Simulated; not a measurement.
Trial structure of Ga₂AsN, not yet relaxed:

```cif
data_structure
_symmetry_space_group_name_H-M 'P 1'
_symmetry_Int_Tables_number 1
_cell_length_a 3.6934
_cell_length_b 3.6934
_cell_length_c 5.2233
_cell_angle_alpha 90.000
_cell_angle_beta 90.000
_cell_angle_gamma 90.000
_cell_volume 71.25
loop_
_atom_site_label
_atom_site_type_symbol
_atom_site_fract_x
_atom_site_fract_y
_atom_site_fract_z
_atom_site_occupancy
Ga1 Ga 0.00000 0.50000 0.25000 1
Ga2 Ga 0.50000 0.00000 0.75000 1
As1 As 0.50000 0.50000 0.50000 1
N1 N 0.00000 0.00000 0.00000 1
```

These are results of an electronic-structure code, DFT PBE, scalar-relativistic, plane waves, PAW, not measurements. Cutoff 420 eV; k points 6×6×4 on the computed 4-atom cell (Γ-centred); Gaussian smearing, width 0.10 eV; no spin polarisation.

Formation energies are uncorrected and refer to the elements' standard structures at the same level (N₂ as a molecule).

Problem. What does a single point on this coarse mesh give?

Solution. The pressure is 2.4 GPa (the mean over three directions, positive in compression), the largest force is 4.30 eV/Å, and the energy is +0.21 eV/atom against the elements. The shortest distance is 2.26 Å.

Problem. How much does it gain on relaxing, and where does it end?

Solution. Relaxing gains about 0.29 eV/atom (the start's value is from the coarse mesh, so the gain is rough) in 9 ionic steps and ends at −0.08 eV/atom on the finer mesh. The symmetry stays P-4m2 (No. 115). The volume per atom shrinks by 4.1 %, from 17.8 to 17.1 Å³. The shortest distance goes from 2.26 Å (Ga–As and Ga–N) to 2.09 Å (Ga–N). Conventional cell: a = 3.640 Å, c = 5.159 Å. Ga has 2 N at 2.09 Å and 2 As at 2.40 Å; As is surrounded by 4 Ga at 2.40 Å; N is surrounded by 4 Ga at 2.09 Å.

The last run used a 12×12×10 mesh (in the run's order of axes) for its 4-atom cell and Gaussian smearing of 0.10 eV. The reference form of As is held partly by dispersion forces, which this level lacks. The relaxation can't lower the symmetry of the start. Symmetry constrained the relaxation, so the result can be a saddle point.

Wall-clock times with 4 atoms in the input, where recorded: PBE single point, 4.1 s; PBE cell relaxation (2 runs), 25 to 68 s each. They ran on one thread of Intel Xeon Platinum 8488C (Sapphire Rapids). Launch command: `dft run input.yaml --threads 1 --pin off --max-ram 2560MiB --backend cpu --events-out ev --progress --plain --runs-dir out`. The times give a sense of scale, and aren't a controlled comparison. The hosts were shared, and the program was a development build.
